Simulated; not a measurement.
Mg started in the widest void in wurtzite BN, 97 atoms, charge 0

All numbers come from an electronic-structure code (PAW, plane waves, no spin–orbit coupling) at the single k point (¼, ¼, ¼) without its symmetry partners. The atoms were relaxed with PBEsol in a fixed cell; other functionals are single points on those atoms unless said otherwise. The valence top and gap of the host come from its small cell on a dense mesh, with the band extrema sought between the mesh points, lined up by the mean potential, PBEsol gap 4.96 eV, HSE06 gap 6.52 eV.

Relaxed structure:

```
B N Mg
1.0
     7.62299    0.00000    0.00000
     0.00000    8.80227    0.00000
     0.00000    0.00000    8.40658
B N Mg
48 48 1
Direct
  0.99956 0.16645 0.00046
  0.99711 0.16287 0.49798
  0.33187 0.16537 0.99932
  0.32860 0.16039 0.49901
  0.16548 0.41700 0.99987
  0.16392 0.41680 0.49889
  0.00131 0.66764 0.00310
  0.00326 0.66988 0.50173
  0.66585 0.16581 0.00091
  0.66868 0.16356 0.49764
  0.49788 0.41528 0.99971
  0.47093 0.40361 0.47927
  0.33116 0.66813 0.00205
  0.33114 0.66352 0.49695
  0.16683 0.91698 0.00099
  0.16811 0.91539 0.49901
  0.83308 0.41635 0.00093
  0.84884 0.40832 0.49088
  0.66619 0.66816 0.00432
  0.74080 0.71970 0.52341
  0.49852 0.91777 0.00213
  0.49953 0.91656 0.49914
  0.83407 0.91829 0.00432
  0.83808 0.87719 0.51897
  0.16511 0.08167 0.24950
  0.16579 0.08281 0.74979
  0.00007 0.33186 0.24688
  0.00123 0.33214 0.75052
  0.49850 0.08276 0.24993
  0.49907 0.08318 0.74967
  0.32815 0.32959 0.24457
  0.32832 0.33070 0.75120
  0.16506 0.58361 0.25103
  0.16824 0.58365 0.75209
  0.00056 0.83470 0.25094
  0.00227 0.83522 0.75474
  0.83285 0.08540 0.25438
  0.83495 0.08525 0.75109
  0.66412 0.33161 0.24649
  0.66427 0.32765 0.75325
  0.49348 0.58065 0.24963
  0.49080 0.58745 0.75978
  0.33273 0.83330 0.25071
  0.33376 0.83489 0.75049
  0.83219 0.58450 0.24907
  0.84254 0.58902 0.75980
  0.66479 0.83500 0.25057
  0.66926 0.84183 0.75992
  0.00022 0.16659 0.18582
  0.00015 0.16767 0.68691
  0.33129 0.16475 0.18525
  0.33175 0.16566 0.68669
  0.16476 0.41667 0.18546
  0.16538 0.41659 0.68692
  0.99929 0.66693 0.18764
  0.00544 0.66745 0.69127
  0.66468 0.16616 0.18595
  0.66629 0.16627 0.68703
  0.49694 0.41397 0.18384
  0.49186 0.41336 0.69108
  0.33033 0.66736 0.18586
  0.33386 0.66744 0.68807
  0.16673 0.91662 0.18651
  0.16759 0.91701 0.68787
  0.83202 0.41609 0.18709
  0.83455 0.41646 0.68729
  0.66451 0.66612 0.18970
  0.67678 0.67965 0.69880
  0.49805 0.91722 0.18686
  0.50104 0.91755 0.68843
  0.83361 0.91721 0.18903
  0.83664 0.92095 0.69613
  0.16483 0.07968 0.43656
  0.16564 0.08308 0.93660
  0.00450 0.33158 0.43404
  0.99911 0.33367 0.93685
  0.49740 0.08312 0.43684
  0.49901 0.08366 0.93677
  0.31896 0.32165 0.43189
  0.33090 0.33241 0.93697
  0.16433 0.58182 0.43816
  0.16682 0.58327 0.93820
  0.01001 0.83279 0.43455
  0.00064 0.83363 0.94022
  0.83358 0.09683 0.43267
  0.83304 0.08472 0.93873
  0.66038 0.33176 0.43349
  0.66576 0.33324 0.93715
  0.47134 0.56668 0.42536
  0.49857 0.58408 0.94020
  0.33393 0.83159 0.43748
  0.33307 0.83374 0.93742
  0.84285 0.58326 0.43454
  0.83429 0.58378 0.94125
  0.65930 0.84232 0.43036
  0.66600 0.83571 0.94312
  0.65047 0.52016 0.56606
```

Chemical potentials μ are those of reference phases of the elements at zero temperature by the same functional (the usual solids, diamond for C, grey Sn, and the molecules H2, N2, O2, F2, Cl2, Br2 and S8).

```csv
functional,E(defect) − E(host) − Σ nμ + q·E_VBM (eV),monopole (eV),alignment (eV),formation energy at E_F = VBM (eV),moment (μB),"wall time, shared host"
PBEsol,14.28,0.00,0.00,14.28,0 (no spin),18 s on NVIDIA GB200 (relaxation)
```

Estimate the formation energy and moment that HSE06 gives on these atoms.

14.77 eV at E_F = VBM, moment 0 (no spin).

HSE06 one-electron levels near the gap (the ten most localised at most), from the host's valence top:

| level (eV) | spin | filling | atoms sharing it | element of the atom with most weight |
| --- | --- | --- | --- | --- |
| 0.20 | both | 2.00 | 11.4 | N |
| 2.90 | both | 2.00 | 8.0 | B |

All elements are taken at their own reference at once; growth conditions shift these energies, within the limits that competing phases set.

One k point and a cell of this size can leave errors of several tenths of an eV in such numbers.
